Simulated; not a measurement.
The calculation used an electronic-structure code, DFT PBE, scalar-relativistic, plane waves, PAW. All cells share a 420 eV cutoff and Γ-centred k meshes spaced about 0.3 Å⁻¹ or finer (0.25 for metals, 2π included). No spin polarisation in the final relaxations.

All energies are static (0 K, no zero-point motion). All come from trial cells, and lower structures may exist.

Question: Order these relaxed structures of Cd5O2 by energy, lowest first, with the energy over the lowest of them.
A. Space group R-3m (No. 166), trigonal, a = 3.350 Å, c = 38.414 Å. Cd on a site of symmetry 3m has 3 O at 2.40 Å, 3 Cd at 3.06 Å and 9 Cd at 3.35–3.45 Å; Cd on a second site of symmetry 3m is surrounded by 3 O at 2.41 Å, 3 Cd at 3.04 Å and 9 Cd at 3.35–3.45 Å; around Cd on a site of symmetry -3m lie 6 Cd at 3.06 Å, 6 Cd at 3.35 Å and 2 O at 3.79 Å; O is surrounded by 6 Cd at 2.40–2.41 Å, 6 O at 3.35 Å and 2 Cd at 3.79 Å.
B. Space group R-3m (No. 166), trigonal, a = 3.796 Å, c = 34.848 Å. Cd on a site of symmetry 3m is surrounded by 3 Cd at 3.04 Å, 3 Cd at 3.29 Å, 3 O at 3.34 Å and 6 Cd at 3.80 Å; around Cd on a second site of symmetry 3m lie 3 O at 2.19 Å, 1 O at 2.44 Å, 6 Cd at 3.29–3.33 Å and 6 Cd at 3.80 Å; around Cd on a site of symmetry -3m lie 6 Cd at 3.04 Å; O has 3 Cd at 2.19 Å, 1 Cd at 2.44 Å, 3 O at 3.23 Å and 3 Cd at 3.34 Å.
C. Space group P-3m1 (No. 164), trigonal, a = 3.357 Å, c = 12.757 Å. Cd on a site of symmetry -3m has 6 O at 2.39 Å and 12 Cd at 3.36–3.41 Å; around Cd on a site of symmetry 3m lie 3 O at 2.40 Å, 3 Cd at 3.08 Å and 9 Cd at 3.36–3.41 Å; Cd on a second site of symmetry 3m is surrounded by 6 Cd at 3.06–3.08 Å, 6 Cd at 3.36 Å and 1 O at 3.80 Å; O is surrounded by 6 Cd at 2.39–2.40 Å, 9 O at 3.36–3.39 Å and 1 Cd at 3.80 Å.

Answer: C (0 meV/atom), A (34 meV/atom), B (108 meV/atom). Forms: C P-3m1; A R-3m; B R-3m. Counting Cd atoms around O (those within 1.25 times the shortest such distance or 1.15 times the sum of covalent radii, 1.27 where that leaves under three; a plus sign parts nearer from farther groups): C has O 6; A has O 6; B has O 3+1.

Cells relaxed within their symmetry can be saddle points. Some candidate types were left out of the draw beforehand, so a known form may be missing.

Timing: 6 of the runs behind this (inputs of 7 atoms; 1 unconverged or failed) lasted 34 s to 3.3 min of wall time each (median 68 s), on one thread of Intel Xeon 6975P-C (Granite Rapids). Launch command: `dft run input.yaml --threads 1 --pin off --max-ram 2560MiB --backend cpu --events-out ev --progress --plain --runs-dir out`. The hosts were shared, so the times are rough. The program was a development build.
